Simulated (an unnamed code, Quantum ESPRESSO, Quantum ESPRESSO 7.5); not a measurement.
# Evanescent states of LiCl, rock salt type, lattice constant set to 5.072 Å

Aim: how fast states decay in the gap of LiCl, rock salt type, lattice constant set to 5.072 Å.

Program: Quantum ESPRESSO 7.5. Level of theory: plane-wave DFT, LDA, GBRV ultrasoft pseudopotentials (cross-check by the unnamed code with PAW datasets). Results are calculated unless marked as measured.

The structure was built from a prototype and need not be the compound's stable phase.

## 1. Set-up

Symmetry: Fm-3m, No. 225, cubic system. Conventional cell: a = 5.072 Å, b = 5.072 Å, c = 5.072 Å, α = 90.00°, β = 90.00°, γ = 90.00°. Nearest to Li lie 6 Cl at 2.54 Å. Cl has 6 Li at 2.54 Å nearest. Farther neighbours and most contacts between anions are not listed.

As a file:

```cif
data_structure
_symmetry_space_group_name_H-M 'Fm-3m'
_symmetry_Int_Tables_number 225
_cell_length_a 5.0720
_cell_length_b 5.0720
_cell_length_c 5.0720
_cell_angle_alpha 90.000
_cell_angle_beta 90.000
_cell_angle_gamma 90.000
_cell_volume 130.48
loop_
_atom_site_label
_atom_site_type_symbol
_atom_site_symmetry_multiplicity
_atom_site_Wyckoff_symbol
_atom_site_fract_x
_atom_site_fract_y
_atom_site_fract_z
_atom_site_occupancy
Li1 Li 4 a 0.00000 0.00000 0.00000 1
Cl1 Cl 4 b 0.00000 0.50000 0.00000 1
```

## 2. SCF with pw.x

pwcond needs a cell whose third axis lies along the current and stands perpendicular to the other two.

The input, scf.in:

```
&control
  prefix = 'scf'
  outdir = './out'
  pseudo_dir = './pseudo'
  calculation = 'scf'
  tprnfor = .true.
/
&system
  ibrav = 0
  nat = 4
  ntyp = 2
  ecutwfc = 40
  ecutrho = 200
  occupations = 'fixed'
  nbnd = 14
/
&electrons
  conv_thr = 1e-09
  mixing_beta = 0.6
  electron_maxstep = 120
/
ATOMIC_SPECIES
  Li  6.9400  li_lda_v1.4.uspp.F.UPF
  Cl  35.4500  cl_lda_v1.4.uspp.F.UPF
CELL_PARAMETERS angstrom
  3.58644559417817 0.00000000000000 0.00000000000000
  0.00000000000000 3.58644559417817 0.00000000000000
  0.00000000000000 0.00000000000000 5.07200000000000
ATOMIC_POSITIONS crystal
  Li  0.000000000000 0.000000000000 0.000000000000
  Cl  0.500000000000 0.500000000000 0.000000000000
  Li  0.500000000000 0.500000000000 0.500000000000
  Cl  0.000000000000 0.000000000000 0.500000000000
K_POINTS automatic
  8 8 6 0 0 0
```

The run is started by

```console
> OMP_NUM_THREADS=1 mpirun -n 2 pw.x -nk 2 -in scf.in > scf.out
```

Log:

```text
Program PWSCF v.7.5 starts
[citation notice left out]

     Parallel version (MPI & OpenMP), running on       2 processor cores
     Number of MPI processes:                 2
     Threads/MPI process:                     1

     MPI processes distributed on     1 nodes
[...]
Current dimensions of program PWSCF are:
     Max number of different atomic species (ntypx) = 10
     Max number of k-points (npk) =  40000
     Max angular momentum in pseudopotentials (lmaxx) =  4
     Found identity + ( -0.5000 -0.5000 -0.5000) symmetry
     This is a supercell, fractional translations are disabled
     Message from routine setup:
     using ibrav=0 with symmetry is DISCOURAGED, use correct ibrav instead

     K-points division:     npool     =       2
     Subspace diagonalization in iterative solution of the eigenvalue problem:
     a serial algorithm will be used

     G-vector sticks info
     --------------------
     sticks:   dense  smooth     PW     G-vecs:    dense   smooth      PW
     Sum         733     593    177                21031    15119    2589

     Using Slab Decomposition

     bravais-lattice index     =            0
     lattice parameter (alat)  =       6.7774  a.u.
     unit-cell volume          =     440.2550 (a.u.)^3
     number of atoms/cell      =            4
     number of atomic types    =            2
     number of electrons       =        20.00
     number of Kohn-Sham states=           14
     kinetic-energy cutoff     =      40.0000  Ry
     charge density cutoff     =     200.0000  Ry
     scf convergence threshold =      1.0E-09
     mixing beta               =       0.6000
     number of iterations used =            8  plain     mixing
     Exchange-correlation=  SLA  PZ   NOGX NOGC
                           (   1   1   0   0   0   0   0)

     celldm(1)=   6.777400  celldm(2)=   0.000000  celldm(3)=   0.000000
     celldm(4)=   0.000000  celldm(5)=   0.000000  celldm(6)=   0.000000

     crystal axes: (cart. coord. in units of alat)
               a(1) = (   1.000000   0.000000   0.000000 )
               a(2) = (   0.000000   1.000000   0.000000 )
               a(3) = (   0.000000   0.000000   1.414214 )

     reciprocal axes: (cart. coord. in units 2 pi/alat)
               b(1) = (  1.000000  0.000000  0.000000 )
               b(2) = (  0.000000  1.000000  0.000000 )
               b(3) = (  0.000000  0.000000  0.707107 )

     PseudoPot. # 1 for Li read from file:
     ./pseudo/li_lda_v1.4.uspp.F.UPF
     Pseudo is Ultrasoft, Zval =  3.0
     Generated by new atomic code, or converted to UPF format
     Using radial grid of  751 points,  5 beta functions with:
                l(1) =   0
                l(2) =   0
                l(3) =   0
                l(4) =   1
                l(5) =   1
     Q(r) pseudized with 10 coefficients,  rinner =    1.150   1.150   1.150

     PseudoPot. # 2 for Cl read from file:
     ./pseudo/cl_lda_v1.4.uspp.F.UPF
     Pseudo is Ultrasoft + core correction, Zval =  7.0
     Generated by new atomic code, or converted to UPF format
     Using radial grid of  909 points,  6 beta functions with:
                l(1) =   0
                l(2) =   0
                l(3) =   1
                l(4) =   1
                l(5) =   2
                l(6) =   2
     Q(r) pseudized with  8 coefficients,  rinner =    1.300   1.300   1.300
                                                       1.300   1.300

     atomic species   valence    mass     pseudopotential
     Li                3.00     6.94000     Li( 1.00)
     Cl                7.00    35.45000     Cl( 1.00)

     16 Sym. Ops., with inversion, found

   Cartesian axes

     site n.     atom                  positions (alat units)
         1        Li     tau(   1) = (   0.0000000   0.0000000   0.0000000  )
         2        Cl     tau(   2) = (   0.5000000   0.5000000   0.0000000  )
         3        Li     tau(   3) = (   0.5000000   0.5000000   0.7071068  )
         4        Cl     tau(   4) = (   0.0000000   0.0000000   0.7071068  )

     number of k points=    60
                       cart. coord. in units 2pi/alat
        k(    1) = (   0.0000000   0.0000000   0.0000000), wk =   0.0052083
        k(    2) = (   0.0000000   0.0000000   0.1178511), wk =   0.0104167
        k(    3) = (   0.0000000   0.0000000   0.2357023), wk =   0.0104167
        k(    4) = (   0.0000000   0.0000000  -0.3535534), wk =   0.0052083
        k(    5) = (   0.0000000   0.1250000   0.0000000), wk =   0.0208333
        k(    6) = (   0.0000000   0.1250000   0.1178511), wk =   0.0416667
        k(    7) = (   0.0000000   0.1250000   0.2357023), wk =   0.0416667
        k(    8) = (   0.0000000   0.1250000  -0.3535534), wk =   0.0208333
        k(    9) = (   0.0000000   0.2500000   0.0000000), wk =   0.0208333
        k(   10) = (   0.0000000   0.2500000   0.1178511), wk =   0.0416667
[...]
k(   60) = (  -0.5000000  -0.5000000  -0.3535534), wk =   0.0052083

     Dense  grid:    21031 G-vectors     FFT dimensions: (  32,  32,  45)

     Smooth grid:    15119 G-vectors     FFT dimensions: (  27,  27,  40)

     Estimated max dynamical RAM per process >      59.44 MB

     Estimated total dynamical RAM >     113.74 MB

     Initial potential from superposition of free atoms

     starting charge      19.0985, renormalised to      20.0000

     negative rho (up, down):  3.142E-02 0.000E+00
     Starting wfcs are   18 randomized atomic wfcs

     total cpu time spent up to now is        1.1 secs

     per-process dynamical memory:    32.5 Mb

     Self-consistent Calculation

     iteration #  1     ecut=    40.00 Ry     beta= 0.60
     Davidson diagonalization with overlap
     ethr =  1.00E-02,  avg # of iterations =  4.2

     Threshold (ethr) on eigenvalues was too large:
     Diagonalizing with lowered threshold

     Davidson diagonalization with overlap
     ethr =  1.79E-04,  avg # of iterations =  5.0

     negative rho (up, down):  2.965E-02 0.000E+00

     total cpu time spent up to now is        2.5 secs

     total energy              =     -95.71646573 Ry
     estimated scf accuracy    <       0.03966836 Ry

     iteration #  2     ecut=    40.00 Ry     beta= 0.60
[...]
negative rho (up, down):  2.914E-02 0.000E+00

[...]
total energy              =     -95.71700721 Ry
     estimated scf accuracy    <       0.00339438 Ry

     iteration #  3     ecut=    40.00 Ry     beta= 0.60
[...]
negative rho (up, down):  2.907E-02 0.000E+00

[...]
total energy              =     -95.71769369 Ry
     estimated scf accuracy    <       0.00005380 Ry

     iteration #  4     ecut=    40.00 Ry     beta= 0.60
[...]
c_bands:  1 eigenvalues not converged
     c_bands:  1 eigenvalues not converged
     c_bands:  1 eigenvalues not converged
     c_bands:  1 eigenvalues not converged
     c_bands:  1 eigenvalues not converged
[...]
negative rho (up, down):  2.904E-02 0.000E+00

[...]
total energy              =     -95.71777686 Ry
     estimated scf accuracy    <       0.00000472 Ry

     iteration #  5     ecut=    40.00 Ry     beta= 0.60
[...]
negative rho (up, down):  2.902E-02 0.000E+00

[...]
total energy              =     -95.71777891 Ry
     estimated scf accuracy    <       0.00000059 Ry

     iteration #  6     ecut=    40.00 Ry     beta= 0.60
[...]
negative rho (up, down):  2.901E-02 0.000E+00

[...]
End of self-consistent calculation

          k = 0.0000 0.0000 0.0000 (  1891 PWs)   bands (ev):

   -40.6184 -40.6133 -11.7118 -10.8001  -1.3974   0.5521   0.5521   1.7557
     1.7557   1.7557   7.9398   9.4089   9.6540  14.1362

          k = 0.0000 0.0000 0.1179 (  1883 PWs)   bands (ev):

   -40.6181 -40.6137 -11.6615 -10.8752  -1.1929   0.6223   0.6223   1.5163
     1.6622   1.6622   8.2798   9.5350   9.8000  13.5296

          k = 0.0000 0.0000 0.2357 (  1879 PWs)   bands (ev):

   -40.6171 -40.6146 -11.5178 -11.0674  -0.6379   0.8205   0.8205   0.9045
     1.4182   1.4182   9.1794   9.9210  10.2334  12.1650

          k = 0.0000 0.0000-0.3536 (  1900 PWs)   bands (ev):

   -40.6159 -40.6158 -11.3045 -11.3045   0.1218   0.1218   1.1081   1.1081
     1.1081   1.1081  10.2100  10.2100  11.2085  11.2085

          k = 0.0000 0.1250 0.0000 (  1895 PWs)   bands (ev):

   -40.6180 -40.6133 -11.6557 -10.8048  -1.2841   0.3066   0.6314   1.3965
     1.6463   1.7603   8.2912   9.4894  10.1708  13.8119

          k = 0.0000 0.1250 0.1179 (  1879 PWs)   bands (ev):

   -40.6177 -40.6136 -11.6084 -10.8741  -1.1172   0.4087   0.6984   1.0640
     1.6745   1.7159   8.4995   9.6059  10.2924  13.1081

[...]
highest occupied, lowest unoccupied level (ev):     1.7603    7.9398

!    total energy              =     -95.71777908 Ry
     estimated scf accuracy    <          8.4E-10 Ry

     The total energy is the sum of the following terms:
     one-electron contribution =     -20.05877560 Ry
     hartree contribution      =      14.76580945 Ry
     xc contribution           =     -25.38551543 Ry
     ewald contribution        =     -65.03929750 Ry

     convergence has been achieved in   6 iterations

     negative rho (up, down):  2.901E-02 0.000E+00

     Forces acting on atoms (cartesian axes, Ry/au):

     atom    1 type  1   force =     0.00000000    0.00000000    0.00000000
     atom    2 type  2   force =     0.00000000    0.00000000    0.00000000
     atom    3 type  1   force =     0.00000000    0.00000000    0.00000000
     atom    4 type  2   force =     0.00000000    0.00000000    0.00000000

     Total force =     0.000000     Total SCF correction =     0.000000

[...]
=------------------------------------------------------------------------------=
   JOB DONE.
=------------------------------------------------------------------------------=
```

It took 7.2 s on 2 MPI ranks of AMD EPYC 9R14 (Zen 4), shared host; peak memory 0.21 GiB; 14 s of CPU time.

Numbers from this step:

```
free energy                          : -1302.3067 eV
valence top, on the run's zero       : 1.760 eV
conduction bottom, on the run's zero : 7.940 eV
gap by band count                    : 6.179 eV
```

The program's own clock; routines nest. Time by routine:

```tsv
routine	wall time (s)	calls
PWSCF	6.44	1
electrons	5.24	1
c_bands	4.41	7
cegterg	3.57	210
h_psi	3.02	1211
fftw	2.71	21850
vloc_psi	2.6	1211
init_run	0.98	1
sum_band	0.7	7
wfcinit	0.36	1
hinit0	0.33	1
calbec	0.29	1541
potinit	0.24	1
ffts	0.22	14
```

The run needed 6 iterations to bring the estimated error under 1e-09 Ry.

(Part 1 of 3 ends here.)

[Logs are printed without paths, hosts, clocks, repeated set-up lines and the standing remarks that a program may print on its own settings, such as how far it seeks lower states.]

[Hosts, paths, dates, database ids (printed as entryN), source tags and the programs' standing remarks are cut or masked in the printed files.]

[Maps of the electrostatic potential energy from the unnamed code leave out the sawtooth potential of an applied field or a dipole correction, so their vacuum need not be flat; planar profiles and work functions include it.]
